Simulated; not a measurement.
A single-point calculation of MoSe2 built on the 3R-MoS2 prototype with the program, at the level r2SCAN. The cell was relaxed with r2SCAN+rVV10 and then strained (isotropic -1.76 % on every length), with the atoms relaxed again with r2SCAN+rVV10; k points keep the names of the unstrained zone.

The input:
```yaml
crystal:
  lattice:
    - [1.6250428592, 0.9382189322, 6.4181408445]
    - [-1.6250428592, 0.9382189322, 6.4181408445]
    - [0.0, -1.8764378644, 6.4181408445]
  atoms:
    - { symbol: Mo, position: [-3.42744e-05, -3.42744e-05, -3.42744e-05] }
    - { symbol: Se, position: [0.4201571154, 0.4201571154, 0.4201571154] }
    - { symbol: Se, position: [0.2465438256, 0.2465438256, 0.2465438256] }
kpoints:
  mp_grid: { grid: [10, 10, 10] }
  band_path:
    path:
      - [0.0, 0.0, 0.0]
      - [-0.5, -0.5, -0.5]
      - [-0.5, -0.1809128536, -0.8190871464]
      - [-0.1809128536, 0.1809128536, -0.5]
      - [0.0, 0.0, -0.5]
      - [0.0, 0.3404564268, -0.3404564268]
      - [-0.3404564268, 0.0, -0.6595435732]
      - [-0.5, 0.0, -0.5]
      - [-0.1628215682, 0.1628215682, -0.5]
      - [0.0, 0.1875, -0.190104]
    npoints: 1
hamiltonian:
  xc: r2scan
scf:
  occupations: { method: fixed }
  n_extra_bands: 4
output:
  forces: true
  stress: true
  eigenvalues: true
  write_density: true
  write_potential: true
  elf: true
  volumetric_format: npy
```

Command: `dft run input.yaml --threads 4 --pin off --max-ram 3686MiB --backend cpu --events-out ev --progress --plain --runs-dir out`.

**Question.** It took 14 s on 4 threads of Arm Neoverse V2 (shared host), load about 0.5 per core. What peak of host memory did it reach?

**Answer.** About 0.64 GiB.

The output, standing remarks left out:
```
scf.n_extra_bands = 4 over 23 filled bands (N_el = 46.0): the run solves 27 bands
Functional definition: r2SCAN
Crystal: 3 atoms, lattice volume = 58.712 Å³
Basis set: ecut = 500 eV, 1469 PW (Γ), FFT grids on a1−a2, a2, −a2+a3
Symmetry: 6 space group operations
Space group: R3m (ITA 160)
k-points: 116 of 1000 (time reversal used)
preconditioner: auto → Resta (q_TF=auto, 2.620 Å⁻¹)  ε∞=6.9  [insulator: Δε(μ)=0.959 eV  ℏωp=20.6 eV]
SCF converged after 8 iterations
Free energy (F): -15926.019056 eV
Fermi energy:    12.803334 eV
--- Forces (eV/Å), atoms counted from 1 ---
  atom   1  Mo      0.00000      0.00000      0.00045
  atom   2  Se      0.00000      0.00000    -0.04383
  atom   3  Se      0.00000      0.00000      0.04338
--- Stress (GPa, compression-positive) ---
        6.152103       0.000000       0.000000
        0.000000       6.152103       0.000000
        0.000000       0.000000       2.869230
  P = ⅓ Tr σ = 5.0578 GPa (50.578 kbar)
--- Band table (eV; the first three rows and the last of 116) ---
  k-point 0: bands = […, 10.1995, 10.1995, 11.2315, 11.2315, 11.5547, 11.8926, 15.4863, 15.4863, 15.8859, 15.8859]
  k-point 1: bands = […, 9.8326, 10.3523, 10.5860, 10.9840, 11.5734, 12.1375, 15.1895, 15.3125, 15.6274, 15.7361]
  k-point 2: bands = […, 8.9728, 9.5795, 10.4431, 10.7681, 11.5068, 11.7605, 14.3097, 15.2194, 15.5183, 16.0696]
  k-point 115: bands = […, 9.1136, 10.1775, 10.1775, 11.2699, 11.2699, 12.8033, 15.6330, 15.6330, 15.6981, 15.6981]
```

The rows of the band table are 0: (0, 0, 0) = Γ, 1: (0, 0, 0.100), 2: (0, 0, 0.200), 115: (-1/2, -1/2, -1/2) = T.

Levels at the listed points, from bands.tsv (eV from the Fermi energy, bands near the gap, counted from 0):
```tsv
# k_distance	band_18	band_19	band_20	band_21	band_22	band_23	band_24	band_25	band_26
# fermi_ev = 12.803334
# [0, 0, 0] at k_distance = 0.000000
# [-0.5, -0.5, -0.5] at k_distance = 0.489486
# [-0.5, -0.1809128536, -0.8190871464] at k_distance = 1.723228
# [-0.1809128536, 0.1809128536, -0.5] at k_distance = 2.063213
# [0, 0, -0.5] at k_distance = 2.762708
# [0, 0.3404564268, -0.3404564268] at k_distance = 3.441233
# [-0.3404564268, 0, -0.6595435732] at k_distance = 3.771025
# [-0.5, 0, -0.5] at k_distance = 4.387896
# [-0.1628215682, 0.1628215682, -0.5] at k_distance = 5.059975
# [0, 0.1875, -0.190104] at k_distance = 5.634848
# levels_relative_to = fermi_ev
0.000	-2.604	-1.572	-1.572	-1.249	-0.911	2.683	2.683	3.083	3.083
0.489	-2.626	-2.626	-1.533	-1.533	0.000	2.830	2.830	2.895	2.895
1.723	-4.682	-4.117	-3.689	-2.698	-0.390	1.396	2.238	3.112	4.430
2.063	-4.682	-4.117	-3.689	-2.698	-0.390	1.396	2.238	3.112	4.430
2.763	-4.701	-3.393	-2.244	-1.296	-0.921	1.836	2.070	3.662	3.870
3.441	-4.731	-4.128	-3.607	-2.753	-0.379	1.369	2.244	3.085	4.453
3.771	-4.731	-4.128	-3.607	-2.753	-0.379	1.369	2.244	3.085	4.453
4.388	-4.330	-3.283	-2.914	-1.210	-1.080	1.785	2.267	3.293	4.236
5.060	-4.754	-4.067	-3.596	-2.759	-0.381	1.353	2.217	3.056	4.457
5.635	-4.392	-3.446	-2.435	-1.556	-1.058	0.952	2.098	2.633	4.126
```
In order the rows are Γ, T, H₂, H₀, L, S₀, S₂, F, (-0.163, 0.163, -1/2), Γ–S₀ (0.55).

Planar averages along the third cell vector, from rho_z.tsv and v_z.tsv (valence density with its augmentation; electrostatic potential energy of an electron, of which only differences have a meaning):
```tsv
z (Å)	ρ (e/Å³)	v_es (eV)
0.00	0.705	4.48
0.28	0.762	3.97
0.56	0.839	3.82
0.84	0.957	3.90
1.11	1.118	4.25
1.39	1.278	4.90
1.67	1.364	5.76
1.95	1.358	6.65
2.23	1.324	7.43
2.51	1.304	8.06
2.79	1.244	8.60
3.06	1.078	9.15
3.34	0.832	9.80
3.62	0.593	10.51
3.90	0.419	11.12
4.18	0.317	11.51
4.46	0.267	11.64
4.74	0.259	11.54
5.02	0.285	11.11
5.29	0.341	10.28
5.57	0.419	9.16
5.85	0.506	7.92
6.13	0.585	6.63
6.41	0.650	5.41
```

The r2SCAN gap is indirect, 0.95 eV (T to Γ–S₀ (0.55 of the way from Γ)), below the direct gap of 1.73 eV at k = (-0.163, 0.163, -1/2). The gap is the least over the mesh and the extra points. The mean pressure at these positions is +5.06 GPa, compression counted positive. The largest force is 0.04 eV/Å.

Simulation only: spin-unpolarised, and no claim that this is the phase found in nature.

Spin-orbit coupling is left out.
